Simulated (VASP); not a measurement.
# Si (P6_3/mmc) in VASP: settings compared

Aim: see how the results for Si move with the level of theory and the settings. Levels: r2SCAN, PBE. Tasks: relaxation of cell and atoms.

Everything below comes from runs of VASP 6.6.1. Logs are shortened: lines on timing, memory, paths and dates and some standing lists are left out, and cuts for length are marked.

## Step 1: The structure

Symmetry: P6_3/mmc, No. 194, hexagonal system. Conventional cell: a = 3.798 Å, b = 3.798 Å, c = 6.270 Å, α = 90.00°, β = 90.00°, γ = 120.00°. Si (site symmetry 3m) has 4 Si at 2.33 to 2.35 Å as nearest neighbours.

The cell was built by a generator and needn't be a form met in nature.

## Step 2: Relaxation of cell and atoms, r2SCAN

Input file INCAR:

```
PREC = Accurate ; ENCUT = 600
EDIFF = 1E-6 ; ISMEAR = 0
SIGMA = 0.03 ; LREAL = F
LASPH = T ; NELM = 80
ALGO = Normal ; ISIF = 3
LWAVE = F ; LCHARG = F
METAGGA = R2SCAN ; LMIXTAU = T
IBRION = 2 ; NSW = 90
EDIFFG = -0.01
```

Input file KPOINTS:

```
regular mesh
0
Gamma
  12 12 6
```

Input file POSCAR:

```
Si
1.0
    3.7978212800      0.0000000000      0.0000000000
   -1.8989106400      3.2890097100      0.0000000000
    0.0000000000      0.0000000000      6.2695984500
Si
4
Direct
    0.6666666700      0.3333333300      0.0629012500
    0.3333333300      0.6666666700      0.5629012500
    0.6666666700      0.3333333300      0.4370987500
    0.3333333300      0.6666666700      0.9370987500
```

Potentials or basis: VASP PAW PBE potentials, release 64 (Si).

The run is started by

```console
$ cat potpaw_PBE.64/Si/POTCAR > POTCAR
$ mpirun -np 1 vasp_std > vasp.out
```

OUTCAR:

```text
PREC = Accurate
   ENCUT = 600
   EDIFF = 1E-6
   ISMEAR = 0
   LREAL = F
   LASPH = T
   NELM = 80
   ISIF = 3
   METAGGA = R2SCAN
   IBRION = 2
   NSW = 90
   EDIFFG = -0.01

 ion  position               nearest neighbor table
   1  0.667  0.333  0.063-   4 2.33   4 2.33   4 2.33   3 2.35
   2  0.333  0.667  0.563-   3 2.33   3 2.33   3 2.33   4 2.35
   3  0.667  0.333  0.437-   2 2.33   2 2.33   2 2.33   1 2.35
   4  0.333  0.667  0.937-   1 2.33   1 2.33   1 2.33   2 2.35

  LATTYP: Found a hexagonal cell.
 ALAT       =     3.7978212800
 C/A-ratio  =     1.6508408342

  Lattice vectors:

 A1 = (   3.7978212800,   0.0000000000,   0.0000000000)
 A2 = (  -1.8989106400,   3.2890097100,   0.0000000000)
 A3 = (   0.0000000000,   0.0000000000,   6.2695984500)

Analysis of symmetry for initial positions (statically):
=====================================================================
 Subroutine PRICEL returns:
 Original cell was already a primitive cell.

 Routine SETGRP: Setting up the symmetry group for a
 hexagonal supercell.

 Subroutine GETGRP returns: Found 24 space group operations
 (whereof 12 operations were pure point group operations)
 out of a pool of 24 trial point group operations.

The static configuration has the point symmetry D_3d.
 The point group associated with its full space group is D_6h.

Analysis of symmetry for dynamics (positions and initial velocities):
=====================================================================
 Subroutine PRICEL returns:
 Original cell was already a primitive cell.

 Routine SETGRP: Setting up the symmetry group for a
 hexagonal supercell.

 Subroutine GETGRP returns: Found 24 space group operations
 (whereof 12 operations were pure point group operations)
 out of a pool of 24 trial point group operations.

The dynamic configuration has the point symmetry D_3d.
 The point group associated with its full space group is D_6h.

 Subroutine INISYM returns: Found 24 space group operations
 (whereof 12 operations are pure point group operations),
 and found     1 'primitive' translations

----------------------------------------------------------------------------------------

                                     Primitive cell

  volume of cell :      78.3140

  direct lattice vectors                    reciprocal lattice vectors
     3.797821280  0.000000000  0.000000000     0.263308862  0.152021442  0.000000000
    -1.898910640  3.289009710  0.000000000     0.000000000  0.304042885  0.000000000
     0.000000000  0.000000000  6.269598450     0.000000000  0.000000000  0.159499848

  length of vectors
     3.797821280  3.797821282  6.269598450     0.304042885  0.304042885  0.159499848

  position of ions in fractional coordinates (direct lattice)
     0.666666670  0.333333330  0.062901250
     0.333333330  0.666666670  0.562901250
     0.666666670  0.333333330  0.437098750
     0.333333330  0.666666670  0.937098750

  ion indices of the primitive-cell ions
   primitive index   ion index
                 1           1
                 2           2
                 3           3
                 4           4

----------------------------------------------------------------------------------------

 KPOINTS: regular mesh

Automatic generation of k-mesh.
 Grid dimensions read from file:
 generate k-points for:   12   12    6

 Generating k-lattice:

  Cartesian coordinates                     Fractional coordinates (reciprocal lattice)
     0.021942405  0.012668454  0.000000000     0.083333333  0.000000000  0.000000000
     0.000000000  0.025336907  0.000000000     0.000000000  0.083333333  0.000000000
     0.000000000  0.000000000  0.026583308     0.000000000  0.000000000  0.166666667

  Length of vectors
     0.025336907  0.025336907  0.026583308

  Shift w.r.t. Gamma in fractional coordinates (k-lattice)
     0.000000000  0.000000000  0.000000000

 Subroutine IBZKPT returns following result:
 ===========================================

 Found     76 irreducible k-points:

 Following reciprocal coordinates:
            Coordinates               Weight
  0.000000  0.000000  0.000000      1.000000
  0.083333  0.000000  0.000000      6.000000
  0.166667  0.000000  0.000000      6.000000
  0.250000  0.000000  0.000000      6.000000
  0.333333  0.000000  0.000000      6.000000
  0.416667  0.000000  0.000000      6.000000
[... 16 lines left out ...]
  0.250000  0.000000  0.166667     12.000000
  0.333333  0.000000  0.166667     12.000000
 [... further k-points ...]
   k-points           NKPTS =     76   k-points in BZ     NKDIM =     76   number of bands    NBANDS=     12
   number of dos      NEDOS =    301   number of ions     NIONS =      4
   total plane-waves  NPLWV =  45000
   dimension x,y,z NGX =    30 NGY =   30 NGZ =   50
   dimension x,y,z NGXF=    60 NGYF=   60 NGZF=  100
   ions per type =               4
   NGX,Y,Z   is equivalent  to a cutoff of  13.13, 13.13, 13.26 a.u.
   NGXF,Y,Z  is equivalent  to a cutoff of  26.26, 26.26, 26.52 a.u.
 SYSTEM =  unknown system
   PREC   = accura    normal or accurate (medium, high low for compatibility)
   ISTART =      0    job   : 0-new  1-cont  2-samecut
   ICHARG =      2    charge: 1-file 2-atom 10-const
   ISPIN  =      1    spin polarized calculation?
   LNONCOLLINEAR =      F non collinear calculations
   LSORBIT =      F    spin-orbit coupling
   LASPH  =      T    aspherical Exc in radial PAW
   ENCUT  =  600.0 eV  44.10 Ry    6.64 a.u.   7.59  7.59 12.52*2*pi/ulx,y,z
   NELM   =     80;   NELMIN=  2; NELMDL= -5     # of ELM steps
   EDIFF  = 0.1E-05   stopping-criterion for ELM
   LREAL  =      F    real-space projection
   EDIFFG = -.1E-01   stopping-criterion for IOM
   NSW    =     90    number of steps for IOM
   IBRION =      2    ionic relax: 0-MD 1-quasi-New 2-CG
   NFREE  =      1    steps in history (QN), initial steepest desc. (CG)
   ISIF   =      3    stress and relaxation
   ISYM   =      2    0-nonsym 1-usesym 2-fastsym
   POTIM  = 0.5000    time-step for ionic-motion
   TEBEG  =    0.0;   TEEND  =   0.0 temperature during run
   PSTRESS=    0.0 pullay stress
   NELECT =      16.0000    total number of electrons
   NUPDOWN=      -1.0000    fix difference up-down
   EMIN   =  10.00;   EMAX   =-10.00  energy-range for DOS
   EFERMI =   0.00;   METHOD = LEGACY
   ISMEAR =     0;   SIGMA  =   0.03  broadening in eV -4-tet -1-fermi 0-gaus
   EFERMI_NEDOS =   21; number of points for ismear=-14 and -15
   IALGO  =     38    algorithm
   IMIX   =      4    mixing-type and parameters
     AMIX     =   0.40;   BMIX     =  1.00
     AMIX_MAG =   1.60;   BMIX_MAG =  1.00
  volume/ion in A,a.u.               =      19.58       132.12
  Fermi-wavevector in a.u.,A,eV,Ry     =   0.964203  1.822079 12.649158  0.929687
  Thomas-Fermi vector in A             =   2.093814
   LORBIT       =      0    0 simple, 1 ext, 2 COOP (PROOUT), +10 PAW based schemes
   METAGGA = R2SCAN    functional components
   LHFCALC =     F    Hartree Fock is set to
   AEXX    =    0.0000 exact exchange contribution
   IVDW    =     0    specifies the selected vdW correction
   LEPSILON=     F    determine dielectric tensor
   LRPA    =     F    only Hartree local field effects (RPA)
 conjugate gradient relaxation of ions
 non-spin polarized calculation
 Gauss-broadening in eV      SIGMA  =   0.03
  energy-cutoff  :      600.00
  volume of cell :       78.31
 maximum number of plane-waves:      2647
   NGX = 15   NGY = 15   NGZ = 25

--------------------------------------- Ionic step        1  -------------------------------------------

 number of electron      15.9999999 magnetization

 Free energy of the ion-electron system (eV)
  ---------------------------------------------------
  ext. energy  EPLUGINS =         0.00000000
  ---------------------------------------------------
  free energy    TOTEN  =       -35.02962027 eV

  energy without entropy =      -35.02962027  energy(sigma->0) =      -35.02962027

------------------------ aborting loop because EDIFF is reached ----------------------------------------

  FORCE on cell =-STRESS in cart. coord.  units (eV):
  Direction    XX          YY          ZZ          XY          YZ          ZX
  --------------------------------------------------------------------------------------
  -------------------------------------------------------------------------------------
  Total        1.2837314      1.2837314      1.5301435      0.0000000      0.0000000      0.0000000
  in kB       26.2630603     26.2630604     31.3042535      0.0000000      0.0000000      0.0000000
  external PRESSURE =      27.9434581 kB  Pullay stress =       0.0000000 kB
[... 61 lines left out ...]
  energy  without entropy=      -35.0363395212  energy(sigma->0) =      -35.03633952

--------------------------------------- Ionic step        3  -------------------------------------------

 number of electron      16.0000000 magnetization

 Free energy of the ion-electron system (eV)
  ---------------------------------------------------
  ext. energy  EPLUGINS =         0.00000000
  ---------------------------------------------------
  free energy    TOTEN  =       -35.04800779 eV

  energy without entropy =      -35.04800779  energy(sigma->0) =      -35.04800779

 E-fermi :   6.0910     XC(G=0):  -9.8322

 val. band max:        5.9571660757   @ k =   0.0000   0.0000   0.0000
 cond. band min:       6.5741587988   @ k =   0.5000   0.0000   0.0000
 fundamental gap:      0.6169927231
 Fermi energy:         6.0909535705

 k-point     1 :       0.0000    0.0000    0.0000
  band No.  band energies     occupation
      1      -6.8169      2.00000
      2      -4.4174      2.00000
      3      -1.5682      2.00000
      4       4.3486      2.00000
      5       4.3486      2.00000
      6       5.5898      2.00000
      7       5.9572      2.00000
      8       5.9572      2.00000
      9       7.3335      0.00000
     10       8.1302      0.00000
     11       8.1302      0.00000
     12       8.5228      0.00000
[... 331 lines left out ...]
 k-point    24 :       0.3333    0.0000    0.1667
  band No.  band energies     occupation
      1      -5.4199      2.00000
      2      -3.4624      2.00000
      3      -1.3569      2.00000
      4       1.0482      2.00000
      5       1.1697      2.00000
      6       3.0969      2.00000
      7       4.0285      2.00000
      8       4.5288      2.00000
      9       6.8911      0.00000
     10       8.2411      0.00000
     11       8.7881      0.00000
     12       9.7624      0.00000

 [... further k-points ...]
[... 5 lines left out ...]
  --------------------------------------------------------------------------------------
  -------------------------------------------------------------------------------------
  Total       -0.0208974     -0.0208974      0.0317395      0.0000000     -0.0000000      0.0000000
  in kB       -0.4160980     -0.4160980      0.6319796      0.0000000     -0.0000000      0.0000000
  external PRESSURE =      -0.0667388 kB  Pullay stress =       0.0000000 kB
[... 19 lines left out ...]
  FREE ENERGIE OF THE ION-ELECTRON SYSTEM (eV)
  ---------------------------------------------------
  free  energy   TOTEN  =       -35.0480077926 eV

  energy  without entropy=      -35.0480077926  energy(sigma->0) =      -35.04800779

 reached required accuracy - stopping structural energy minimisation
```

It took 11 min on 1 thread of Intel Xeon Platinum 8259CL at 2.50GHz (Skylake/Cascade Lake), shared host; peak memory 0.25 GiB.

What came out:

```yaml
Free_energy: -35.0480 eV
Relaxed_volume: 20.12 Å³/atom
Relaxed_cell: a = 3.830 Å, b = 3.830 Å, c = 6.333 Å, α = 90.00°, β = 90.00°, γ = 120.00°
Space_group_after_relaxing_to_0.05_Å: P6_3/mmc (No. 194)
Energy_gained_by_relaxing: 4.6 meV/atom
Ionic_steps: 3
Pressure_after_relaxing: 0.0 GPa
Largest_force_after_relaxing: 0.010 eV/Å
Band_gap_on_the_k_mesh: 0.62 eV, indirect (least direct gap 1.38 eV)
```

Forces on the atoms (eV/Å):
```
Si   0.000  0.000  0.010
Si   0.000  0.000  0.010
Si   0.000  0.000 -0.010
Si   0.000  0.000 -0.010
```

The path:
| step | energy change (eV) | largest force (eV/Å) | pressure (GPa) | volume (Å³) |
| --- | --- | --- | --- | --- |
| 1 | 0.0000 | 0.0147 | 2.79 | 78.31 |
| 2 | -0.0067 | 0.0037 | -2.04 | 82.25 |
| 3 | -0.0184 | 0.0096 | -0.01 | 80.47 |

Final structure:
```
CELL_PARAMETERS angstrom
3.83021 0.00000 0.00000
-1.91510 3.31706 0.00000
0.00000 0.00000 6.33333
ATOMIC_POSITIONS crystal
Si 0.66667 0.33333 0.06296
Si 0.33333 0.66667 0.56296
Si 0.66667 0.33333 0.43704
Si 0.33333 0.66667 0.93704
```

Caveat: the PAW data sets were made with another functional, which shifts forces and pressure a little.

[end of part 1 of 2]
